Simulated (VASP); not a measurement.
A VASP 6.6.1 relaxation on TlBr

INCAR

```
GGA = PS
LREAL = .TRUE.
PREC = Accurate
IBRION = 2
LCHARG = .FALSE.
ENCUT = 600
EDIFFG = 0.001
NBANDS = 17
ISIF = 3
NSW = 40
NELM = 95
EDIFF = 1E-7
ISMEAR = -1
LASPH = .TRUE.
SIGMA = 0.02
LWAVE = .FALSE.
```

KPOINTS

```
KPOINTS created by Atomic Simulation Environment
0
Gamma
6 6 6
0 0 0
```

POSCAR

```
Tl Br
 1.0000000000000000
     0.0000000000000000    3.3857452273125208    3.3857452273125208
     3.3857452273125208    0.0000000000000000    3.3857452273125208
     3.3857452273125208    3.3857452273125208    0.0000000000000000
 Tl  Br
   1   1
Cartesian
  0.0000000000000000 -0.0000000000000000 -0.0000000000000000
  3.3857452273125208  3.3857452273125208  3.3857452273125208
```

The recommended PBE PAW datasets give the neutral cell 20 valence electrons.

Command

```
mpirun -np 1 vasp_std
```

OSZICAR

```
N       E                     dE             d eps       ncg     rms          rms(c)
DAV:   1     0.103970183048E+03    0.10397E+03   -0.10196E+04   552   0.112E+03
DAV:   2    -0.163944383162E+01   -0.10561E+03   -0.10252E+03   687   0.225E+02
DAV:   3    -0.619542989928E+01   -0.45560E+01   -0.45454E+01   599   0.409E+01
DAV:   4    -0.622870328788E+01   -0.33273E-01   -0.33270E-01   731   0.410E+00
DAV:   5    -0.622902687276E+01   -0.32358E-03   -0.32358E-03   690   0.386E-01    0.264E+00
DAV:   6    -0.600772345391E+01    0.22130E+00   -0.43072E-01   591   0.285E+00    0.142E+00
DAV:   7    -0.599321917808E+01    0.14504E-01   -0.12189E-01   566   0.135E+00    0.743E-01
DAV:   8    -0.599693903659E+01   -0.37199E-02   -0.16416E-02   600   0.791E-01    0.197E-01
DAV:   9    -0.599665014167E+01    0.28889E-03   -0.32219E-03   638   0.268E-01    0.612E-02
DAV:  10    -0.599685070999E+01   -0.20057E-03   -0.38771E-04   584   0.957E-02    0.267E-02
...
DAV:   1    -0.612418790838E+01   -0.88217E-01   -0.15407E+00   563   0.901E+00    0.168E+00
DAV:   2    -0.604989708598E+01    0.74291E-01   -0.13585E-01   553   0.248E+00    0.549E-01
DAV:   3    -0.603856116418E+01    0.11336E-01   -0.40368E-02   579   0.140E+00    0.425E-01
DAV:   4    -0.603834854940E+01    0.21261E-03   -0.10149E-03   584   0.205E-01    0.576E-02
DAV:   5    -0.603830421785E+01    0.44332E-04   -0.33448E-04   648   0.123E-01    0.222E-02
DAV:   6    -0.603830118072E+01    0.30371E-05   -0.16229E-05   601   0.288E-02    0.812E-03
DAV:   7    -0.603830133548E+01   -0.15476E-06   -0.93301E-07   638   0.608E-03    0.337E-03
DAV:   8    -0.603830152305E+01   -0.18756E-06   -0.58716E-07   574   0.584E-03    0.609E-04
DAV:   9    -0.603830152363E+01   -0.58139E-09   -0.55227E-08   486   0.131E-03
   4 F= -.60383015E+01 E0= -.60383015E+01  d E =-.414430E-01
```

From OUTCAR

```
k-points           NKPTS =     16   k-points in BZ     NKDIM =     16   number of bands    NBANDS=     17

   NELECT =      20.0000    total number of electrons

   dimension x,y,z NGX =    40 NGY =   40 NGZ =   40
   dimension x,y,z NGXF=    80 NGYF=   80 NGZF=   80

  energy-cutoff  :      600.00
  volume of cell :       70.77
      direct lattice vectors                 reciprocal lattice vectors
    -0.000000000  3.283056131  3.283056131    -0.152297122  0.152297122  0.152297122
     3.283056131  0.000000000  3.283056131     0.152297122 -0.152297122  0.152297122
     3.283056131  3.283056131  0.000000000     0.152297122  0.152297122 -0.152297122

 k-points in reciprocal lattice and weights: KPOINTS created by Atomic Simulation Env
   0.00000000  0.00000000  0.00000000       0.005
   0.16666667  0.00000000  0.00000000       0.037
   0.33333333  0.00000000  0.00000000       0.037
   0.50000000  0.00000000  0.00000000       0.019
   0.16666667  0.16666667  0.00000000       0.028
   0.33333333  0.16666667  0.00000000       0.111
   0.50000000  0.16666667  0.00000000       0.111
  -0.33333333  0.16666667  0.00000000       0.111
   ...

 E-fermi :   2.2276

 k-point     1 :       0.0000    0.0000    0.0000
  band No.  band energies     occupation
      1     -12.3786      2.00000
      2      -8.3240      2.00000
      3      -8.3240      2.00000
      4      -8.3240      2.00000
      5      -8.3181      2.00000
      6      -8.3181      2.00000
      7      -2.6193      2.00000
      8      -0.1338      2.00000
      9      -0.1338      2.00000
     10      -0.1338      2.00000
     11       7.9414      0.00000
     12       7.9414      0.00000
     13       7.9414      0.00000
     14       9.6533      0.00000
     15       9.6533      0.00000
     16       9.6533      0.00000
     17      10.4379      0.00000

 k-point     2 :       0.1667    0.0000    0.0000
  band No.  band energies     occupation
      1     -12.3333      2.00000
      2      -8.3296      2.00000
      3      -8.3296      2.00000
      4      -8.3241      2.00000
      5      -8.3137      2.00000
      6      -8.3137      2.00000
      7      -2.9876      2.00000
      8      -0.0908      2.00000
      9      -0.0908      2.00000
     10       0.3434      2.00000
     11       6.2669      0.00000
     12       7.1240      0.00000
     13       7.1240      0.00000
     14       9.4190      0.00000
     15      10.1551      0.00000
     16      10.1551      0.00000
     17      12.0971      0.00000

 k-point     3 :       0.3333    0.0000    0.0000
  band No.  band energies     occupation
      1     -12.2397      2.00000
      2      -8.3500      2.00000
      3      -8.3500      2.00000
      4      -8.3257      2.00000
      5      -8.2954      2.00000
      6      -8.2954      2.00000
      7      -3.5309      2.00000
      8       0.0037      2.00000
      9       0.0037      2.00000
     10       1.2067      2.00000
     11       4.4460      0.00000
     12       6.0949      0.00000
     13       6.0949      0.00000
     14       9.7491      0.00000
     15      11.3376      0.00000
     16      11.3376      0.00000
     17      13.5537      0.00000

 ...

  Total       -0.0376508     -0.0376508     -0.0376508      0.0000000      0.0000000     -0.0000000
  in kB       -0.8523547     -0.8523547     -0.8523547      0.0000000      0.0000000     -0.0000000
  external PRESSURE =      -0.8523547 kB  Pullay stress =       0.0000000 kB

 POSITION                                       TOTAL-FORCE (eV/Angst)
 -----------------------------------------------------------------------------------
      0.00000      0.00000      0.00000        -0.000000      0.000000      0.000000
      3.28306      3.28306      3.28306         0.000000      0.000000     -0.000000
 -----------------------------------------------------------------------------------
    total drift:                                0.000000     -0.000000     -0.000000

  FREE ENERGIE OF THE ION-ELECTRON SYSTEM (eV)
  ---------------------------------------------------
  free  energy   TOTEN  =        -6.0383015236 eV

  energy  without entropy=       -6.0383015236  energy(sigma->0) =       -6.03830152
```

| ionic step | ΔE (meV/atom) | volume (Å³) | largest force (eV/Å) | pressure (GPa) | electronic steps |
| --- | --- | --- | --- | --- | --- |
| 1 | 0.0 | 77.62 | 0.000 | -1.64 | 15 |
| 2 | -17.0 | 73.24 | 0.000 | -0.84 | 10 |
| 3 | -19.6 | 69.27 | 0.000 | 0.55 | 10 |
| 4 | -20.7 | 70.77 | 0.000 | -0.09 | 9 |

It converged. Results: relaxed cell vector lengths 4.643, 4.643, 4.643 Å; relaxed cell volume 70.77 Å³.

On sound settings the PBEsol relaxation ends at 70.58 Å³.

The run took about 2.3 min on one core of a shared host (Intel Xeon Platinum 8488C) and held 0.25 GiB at most.
